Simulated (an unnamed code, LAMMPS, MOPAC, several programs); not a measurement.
Energy against volume for CdHgTe2, ordered on the zincblende lattice (P-4m2) with 4 atoms a cell, at fixed shape and fractional coordinates, computed by several methods (PBE and r2SCAN, where shown, with plane waves in the unnamed code); the cell shown is that of r2SCAN. With free coordinates or axes held, a curve is too stiff, and on another method's shape its minimum isn't the method's own volume. Space group P-4m2 (No. 115), tetragonal; a = 4.648 Å, c = 6.549 Å in the conventional setting, 35.38 Å³ an atom. Cd is surrounded by 4 Te at 2.84 Å; Te is surrounded by 2 Cd at 2.84 Å and 2 Hg at 2.85 Å; Hg is surrounded by 4 Te at 2.85 Å. The calculation is spin-unpolarised, and the structure need not be a phase that has been made. Energies count from each curve's lowest point; fits are third-order Birch-Murnaghan.

```
Cd Te Hg
1.0
     4.64832    0.00000    0.00000
     0.00000    4.64832    0.00000
     0.00000    0.00000    6.54946
Cd Te Hg
1 2 1
Cartesian
  0.0000 0.0000 0.0000
  0.0000 2.3242 1.6299
  2.3242 0.0000 4.9195
  2.3242 2.3242 3.2747
```

light PBE (260 eV and a coarse mesh), on the shape of the cell shown:
```csv
V (Å³/atom),E (meV/atom)
32.548,122.09
33.963,138.57
35.378,65.10
36.794,8.47
38.209,0.00
39.624,16.80
```
The points scatter about the fit by more than 0.3 meV an atom, since at so low a cutoff the number of plane waves jumps with the volume, so no fit is quoted.

CdTeZnSeHgS0.sw (LAMMPS), on the shape of its own relaxed cell:
```tsv
V (Å³/atom)	E (meV/atom)
31.809	17.56
32.824	4.21
33.840	0.00
34.855	3.87
35.870	14.89
```
V₀ = 33.84 Å³ an atom and B₀ = 42 GPa.

Q: PBE, on the shape of its own relaxed cell, gives

| V (Å³/atom) | E (meV/atom) |
| --- | --- |
| 34.358 | 17.50 |
| 35.454 | 4.49 |
| 36.551 | 0.00 |
| 37.648 | 2.67 |
| 38.744 | 11.32 |

What equilibrium volume and bulk modulus follow?

A: V₀ = 36.66 Å³ an atom and B₀ = 34 GPa.

Q: r2SCAN, on the shape of its own relaxed cell, gives
```
V (Å³/atom)  E (meV/atom)
     33.256         18.85
     34.317          4.64
     35.378          0.00
     36.440          3.40
     37.501         13.52
```
What equilibrium volume and bulk modulus follow?

A: V₀ = 35.43 Å³ an atom and B₀ = 40 GPa.

Q: PM7 (MOPAC), on the shape of the cell shown, as a cluster of 32 atoms at the zone centre, gives
```
V (Å³/atom)  E (meV/atom)
     31.133          0.00
     33.256         14.18
     35.378        119.62
     37.501        283.77
     39.624        484.19
```
What equilibrium volume and bulk modulus follow?

A: V₀ = 31.90 Å³ an atom and B₀ = 135 GPa. The lowest point lies at an end of the range, so the fit is barely bracketed.

Wall-clock times, where recorded: PBE single point in the unnamed code (11 runs, 4 atoms), 0.68 to 2.9 s each on 2 threads; r2SCAN single point in the unnamed code (5 runs, 4 atoms), 6.4 to 6.8 s each on 2 threads. They ran on Intel Xeon Platinum 8488C (Sapphire Rapids). The hosts were shared, and the unnamed code was a development build.
